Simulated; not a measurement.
Level of theory: DFT PBE, scalar-relativistic, plane waves, PAW. All cells share a 420 eV cutoff and Γ-centred k meshes spaced at most about 0.3 Å⁻¹ (about 0.25 or finer for metals, 2π included). Spin is collinear in cells that carry moments; the others ran without spin or lost their moments.

All energies are static (0 K, no zero-point motion).

Task: Which of these relaxed structures of ZrPdSe₃ is the lowest in energy?
A.
(no moments)
```cif
data_structure
_symmetry_space_group_name_H-M 'P4/mmm'
_symmetry_Int_Tables_number 123
_cell_length_a 3.8367
_cell_length_b 3.8367
_cell_length_c 7.7349
_cell_angle_alpha 90.000
_cell_angle_beta 90.000
_cell_angle_gamma 90.000
_cell_volume 113.86
loop_
_atom_site_label
_atom_site_type_symbol
_atom_site_symmetry_multiplicity
_atom_site_Wyckoff_symbol
_atom_site_fract_x
_atom_site_fract_y
_atom_site_fract_z
_atom_site_occupancy
Zr1 Zr 1 a 0.00000 0.00000 0.00000 1
Pd1 Pd 1 c 0.50000 0.50000 0.00000 1
Se1 Se 2 h 0.50000 0.50000 0.69613 1
Se2 Se 1 b 0.00000 0.00000 0.50000 1
```

B.
(parallel moments up to 0.4 μB)
```cif
data_structure
_symmetry_space_group_name_H-M 'Pm-3m'
_symmetry_Int_Tables_number 221
_cell_length_a 5.1791
_cell_length_b 5.1791
_cell_length_c 5.1791
_cell_angle_alpha 90.000
_cell_angle_beta 90.000
_cell_angle_gamma 90.000
_cell_volume 138.92
loop_
_atom_site_label
_atom_site_type_symbol
_atom_site_symmetry_multiplicity
_atom_site_Wyckoff_symbol
_atom_site_fract_x
_atom_site_fract_y
_atom_site_fract_z
_atom_site_occupancy
Zr1 Zr 1 a 0.00000 0.00000 0.00000 1
Pd1 Pd 1 b 0.50000 0.50000 0.50000 1
Se1 Se 3 d 0.50000 0.00000 0.00000 1
```

C.
(no moments)
```cif
data_structure
_symmetry_space_group_name_H-M 'Pm-3m'
_symmetry_Int_Tables_number 221
_cell_length_a 4.8578
_cell_length_b 4.8578
_cell_length_c 4.8578
_cell_angle_alpha 90.000
_cell_angle_beta 90.000
_cell_angle_gamma 90.000
_cell_volume 114.64
loop_
_atom_site_label
_atom_site_type_symbol
_atom_site_symmetry_multiplicity
_atom_site_Wyckoff_symbol
_atom_site_fract_x
_atom_site_fract_y
_atom_site_fract_z
_atom_site_occupancy
Zr1 Zr 1 a 0.00000 0.00000 0.00000 1
Pd1 Pd 1 b 0.50000 0.50000 0.50000 1
Se1 Se 3 c 0.00000 0.50000 0.50000 1
```

Result: B. The next of these, C, lies 127 meV/atom higher. Forms: B cubic perovskite type, Pm-3m; C cubic perovskite type, Pm-3m; A P4/mmm. Counting Se atoms around Pd and Zr (those within 1.25 times the shortest such distance or 1.15 times the sum of covalent radii; the shortest distance is added where it is long for a bond): B has Zr 6, Pd 12 from 3.7 Å; C has Zr 12, Pd 6; A has Zr 10 from 3.6 Å, Pd 2. All come from invented guesses. The lowest form computed isn't among them: it has space group P4mm (No. 99), 23.4 Å³/atom and lies 0.44 eV/atom below the best shown.

The magnetic state reached may not be the lowest. Cells relaxed within their symmetry can be saddle points. Some structure types and database cells were kept out of the candidates from the start, so a known form may be missing.
